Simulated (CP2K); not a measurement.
## GaP: one setting at a time in CP2K

Simulated with CP2K 2026.2. This is a test of settings. The cell was built from a prototype and was relaxed with r2SCAN in plane waves (unnamed code). Not every such cell is a known phase. All runs are without spin polarisation.

The symmetry is F-43m (No. 216, cubic); a = 5.451 Å in the conventional setting, 20.24 Å³ an atom. Ga has 4 P at 2.36 Å; P has 4 Ga at 2.36 Å.

The base run uses PBE in the SZV-MOLOPT-SR basis.

```
&GLOBAL
 PROJECT run
 RUN_TYPE ENERGY_FORCE
 PRINT_LEVEL LOW
&END GLOBAL
&FORCE_EVAL
 METHOD QS
 STRESS_TENSOR ANALYTICAL
 &DFT
  BASIS_SET_FILE_NAME BASIS_MOLOPT
  POTENTIAL_FILE_NAME GTH_POTENTIALS
  &QS
   EXTRAPOLATION USE_GUESS
  &END QS
  &MGRID
   CUTOFF 500
   REL_CUTOFF 50
  &END MGRID
  &XC
   &XC_FUNCTIONAL PBE
   &END XC_FUNCTIONAL
  &END XC
  &KPOINTS
   SCHEME MONKHORST-PACK 5 5 5
   SYMMETRY F
   FULL_GRID F
  &END KPOINTS
  &SCF
   ADDED_MOS 8
   EPS_SCF 1e-6
   MAX_SCF 80
   &DIAGONALIZATION
   &END DIAGONALIZATION
   &MIXING
    METHOD BROYDEN_MIXING
    ALPHA 0.3
   &END MIXING
   &SMEAR
    METHOD FERMI_DIRAC
    ELECTRONIC_TEMPERATURE [K] 232
   &END SMEAR
   &PRINT
    &ITERATION_INFO
    &END ITERATION_INFO
   &END PRINT
  &END SCF
  &PRINT
   &BAND_STRUCTURE
    FILE_NAME bands.bs
    ADDED_MOS 6
    &KPOINT_SET
     UNITS B_VECTOR
     SPECIAL_POINT 0.00000000 0.00000000 0.00000000
     NPOINTS 0
    &END KPOINT_SET
    &KPOINT_SET
     UNITS B_VECTOR
     SPECIAL_POINT -0.50000000 -0.50000000 0.00000000
     NPOINTS 0
    &END KPOINT_SET
    &KPOINT_SET
     UNITS B_VECTOR
     SPECIAL_POINT -0.37500000 -0.37500000 0.25000000
     NPOINTS 0
    &END KPOINT_SET
    &KPOINT_SET
     UNITS B_VECTOR
     SPECIAL_POINT -0.37500000 0.00000000 0.37500000
     NPOINTS 0
    &END KPOINT_SET
    &KPOINT_SET
     UNITS B_VECTOR
     SPECIAL_POINT 0.00000000 0.00000000 0.50000000
     NPOINTS 0
    &END KPOINT_SET
    &KPOINT_SET
     UNITS B_VECTOR
     SPECIAL_POINT -0.50000000 -0.25000000 0.25000000
     NPOINTS 0
    &END KPOINT_SET
    &KPOINT_SET
     UNITS B_VECTOR
     SPECIAL_POINT 0.00000000 0.42447900 0.42447900
     NPOINTS 0
    &END KPOINT_SET
   &END BAND_STRUCTURE
  &END PRINT
 &END DFT
 &SUBSYS
  &CELL
   A 3.85429665 0.00000000 0.00000000
   B 1.92714832 3.33791881 0.00000000
   C 1.92714832 1.11263960 3.14702003
  &END CELL
  &COORD
   SCALED
   Ga -0.00000000 0.00000000 0.00000000
   P 0.25000000 0.25000000 0.25000000
  &END COORD
  &KIND Ga
   BASIS_SET SZV-MOLOPT-SR-GTH
   POTENTIAL GTH-PBE
  &END KIND
  &KIND P
   BASIS_SET SZV-MOLOPT-SR-GTH
   POTENTIAL GTH-PBE
  &END KIND
 &END SUBSYS
 &PRINT
  &STRESS_TENSOR
  &END STRESS_TENSOR
  &FORCES
  &END FORCES
 &END PRINT
&END FORCE_EVAL
```

Command: `cp2k.psmp -i run.inp`. It took 2.9 s on 2 threads of Arm Neoverse V2, with other jobs on the host, peak memory 0.23 GiB.

It converged with a gap of 2.16 eV and a pressure of 6.99 GPa (positive in compression). Pressures on CP2K's grid carry noise of some tenths of a GPa.

Each further run moved one setting: XC_FUNCTIONAL (functional, with the PBE potentials kept); CUTOFF (density grid cutoff in Ry); EPS_SCF (SCF threshold); KPOINTS (Monkhorst-Pack mesh). Changes are from the base run, which isn't itself converged in every setting; energies of another Hamiltonian, functional, basis or charge aren't compared, and those at a high electronic temperature are mostly its entropy term. CP2K's gap is over the listed points.

```tsv
setting	how it ended	gap change (eV)	energy change (meV/atom)	pressure change (GPa)	time (s)
XC_FUNCTIONAL = PADE	converged	-0.16	–	-3.77	2.9
XC_FUNCTIONAL = OLYP	converged	0.10	–	-0.03	3
CUTOFF = 120	converged	-0.03	-915.3	-2.55	2.6
EPS_SCF = 1e-9	converged	0.00	0.0	0.00	4.5
KPOINTS = 2x2x2	converged	-0.01	42.9	0.00	2.6
EPS_SCF = 1e-2 (poor on purpose)	converged	0.00	0.0	-0.01	1.8
```

EPS_SCF = 1e-9 changes nothing that matters here. EPS_SCF = 1e-2 changes nothing that matters here.
